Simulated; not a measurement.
Theory: DFT PBE, scalar-relativistic, plane waves, PAW. All cells share a 420 eV cutoff and Γ-centred k meshes spaced at most about 0.3 Å⁻¹ (about 0.25 or finer for metals, 2π included). No spin polarisation.

All energies are static (0 K, no zero-point motion).

Compare these two cells of Ge4P, each relaxed at this level.

A.

```
Ge P
1.0
     3.54656    0.00000    0.00000
     0.00000    3.54656    0.00000
     0.00000    0.00000    8.09912
Ge P
4 1
Direct
  0.50000 0.50000 0.32622
  0.50000 0.50000 0.67378
  0.00000 0.00000 0.16754
  0.00000 0.00000 0.83245
  0.00000 0.00000 0.50000
```

B.

```
Ge P
1.0
     2.86707    1.65530    3.99417
    -2.86707    1.65530    3.99417
     0.00000   -3.31061    3.99417
Ge P
4 1
Direct
  0.00000 0.00000 0.50000
  0.50000 0.00000 0.00000
  0.00000 0.50000 0.00000
  0.50000 0.50000 0.50000
  0.00000 0.00000 0.00000
```

Problem. Which would you expect to be lower, and how large is the difference?

Solution. A is lower, by 88 meV/atom. A has space group P4/mmm (No. 123), 20.4 Å³/atom and no gap on its mesh; B has space group R-3m (No. 166), 22.7 Å³/atom and no gap. Counting Ge atoms around P (those within 1.25 times the shortest such distance or 1.15 times the sum of covalent radii; the shortest distance is added where it is long for a bond), A has P 10 from 2.7 Å and B has P 6. The denser one is the lower, and pressure would at first widen the difference. Even the lower one lies +0.41 eV/atom against the reference forms of the elements (uncorrected), so neither is stable at this level. In A, Ge on its first site is surrounded by 5 Ge at 2.81–2.82 Å, 4 P at 2.88 Å and 4 Ge at 3.55 Å; Ge on its second site has 1 P at 2.69 Å and 5 Ge at 2.71–2.82 Å; P is surrounded by 2 Ge at 2.69 Å, 8 Ge at 2.88 Å and 4 P at 3.55 Å. In B, Ge on a site of symmetry 2/m is surrounded by 2 P at 2.59 Å and 6 Ge at 2.87 Å; Ge on a site of symmetry -3m has 6 Ge at 2.87 Å; around P lie 6 Ge at 2.59 Å. Both come from invented guesses. The lowest form computed isn't among them: it has space group R-3m (No. 166), 19.3 Å³/atom and lies 241 meV/atom below the best shown.

Cells relaxed within their symmetry can be saddle points. Some candidate types were left out of the draw beforehand, so a known form may be missing.

A's advantage probably comes from its germanium framework rather than from its Ge–P bonds, since B has the shorter Ge–P contacts (2.59 against 2.69 Å) yet lies higher. In B the germanium forms flat triangular sheets held together only through phosphorus, and the Ge on the -3m site has no close neighbour above or below, so its out-of-plane p orbital can contribute little to bonding. A connects germanium in all three directions and packs more tightly.

In both cells every contact is long for a two-centre covalent bond, which suggests delocalised, electron-deficient bonding in place of the fourfold germanium and threefold phosphorus these elements prefer. The missing gap says little about that by itself: one Ge4P unit per primitive cell has an odd electron count, so a band must stay partly filled without spin polarisation.

The lowest form computed also remains above the elements, in keeping with the known preference of Ge–P compounds for phosphorus-richer compositions. The ordering of A and B therefore ranks two unfavourable packings and doesn't point to a likely Ge4P phase.
